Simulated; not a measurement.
Two states of MnCuS₂

```
CELL_PARAMETERS angstrom
1.87143 3.15672 0.07400
-1.72537 3.07239 0.10869
-0.05665 0.17228 6.13980
ATOMIC_POSITIONS crystal
S 0.35045 0.31583 0.76829
S 0.68415 0.69183 0.23817
Cu 0.34559 0.34075 0.40221
Mn 0.00419 0.00015 0.00168
```

The numbers come from plane-wave PAW DFT: r2SCAN, 500 eV, 6×6×3 (shifted by 0, 0, 0.5 steps) k points, methfessel-paxton occupations (width 0.0163 eV). Nothing was relaxed.

State A: no moments (no spin polarisation). State B: Mn4 up (collinear spin).

Problem. Compare the two self-consistent states.

Solution. State B is lower by 659.7 meV an atom at zero smearing.

| state | free energy (meV/atom) | largest moment in a small sphere (μB) | net moment (μB/cell) | gap on mesh (eV) | pressure (GPa) | largest force (eV/Å) |
| --- | --- | --- | --- | --- | --- | --- |
| A | 659.8 | 0.00 | 0.00 | metal | -12.2 | 2.03 |
| B | 0.0 | 3.92 | 4.04 | metal | -1.0 | 1.32 |

Origin: a cell with some sites substituted, so it need not be a known compound. Caveats: semilocal functionals often miss the gap of such magnets; the k mesh is coarse if the cell is a metal; atoms or cell far from equilibrium.

Of two timed runs behind this (inputs of 4 atoms), the shorter needed 2.1 min of wall time and the longer 3.3 min, on one thread (processor not recorded). The program was a development build.
